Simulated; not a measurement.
**Sb started on a Cd site in chalcopyrite CdSiP2, 64 atoms, charge +1**

All numbers come from an electronic-structure code (PAW, plane waves, no spin–orbit coupling) at the single k point (¼, ¼, ¼) without its symmetry partners. The atoms were relaxed with PBEsol in a fixed cell; other functionals are single points on those atoms unless said otherwise. The valence top and gap of the host come from its small cell on a dense mesh, with the band extrema sought between the mesh points, lined up by the mean potential, PBEsol gap 1.24 eV, HSE06 gap 2.00 eV. The charge correction uses an assumed dielectric constant of 10.

Cell: a = 11.289 Å, b = 11.289 Å, c = 10.501 Å, α = 90.00°, β = 90.00°, γ = 90.00°.

Nearest atoms after relaxation, from the placed atom (for vacancies from the middle of the vacant sites): P at 2.64 Å, P at 2.66 Å, P at 2.68 Å, P at 2.68 Å, Cd at 3.56 Å, Si at 3.59 Å.

Chemical potentials μ are those of reference phases of the elements at zero temperature by the same functional (the usual solids, diamond for C, grey Sn, and the molecules H2, N2, O2, F2, Cl2, Br2 and S8).

```tsv
functional	E(defect) − E(host) − Σ nμ + q·E_VBM (eV)	monopole (eV)	alignment (eV)	formation energy at E_F = VBM (eV)	moment (μB)	wall time, shared host
PBEsol	1.15	0.19	-0.05	1.29	0 (no spin)	4.7 s on NVIDIA GB200 (relaxation)
HSE06	1.24	0.19	-0.04	1.39	0 (no spin)	20 s on NVIDIA GB200
```

HSE06 one-electron levels near the gap (the ten most localised at most), from the host's valence top, not corrected for the charge's images:

| level (eV) | spin | filling | atoms sharing it | element of the atom with most weight |
| --- | --- | --- | --- | --- |
| -0.27 | both | 2.00 | 31.7 | spread |
| -0.17 | both | 2.00 | 45.8 | spread |
| 0.56 | both | 2.00 | 9.3 | P |
| 2.17 | both | 0.00 | 11.8 | Sb |
| 2.30 | both | 0.00 | 17.5 | Sb |

All elements are taken at their own reference at once; growth conditions shift these energies, within the limits that competing phases set.

One k point and a cell of this size can leave errors of several tenths of an eV in such numbers.
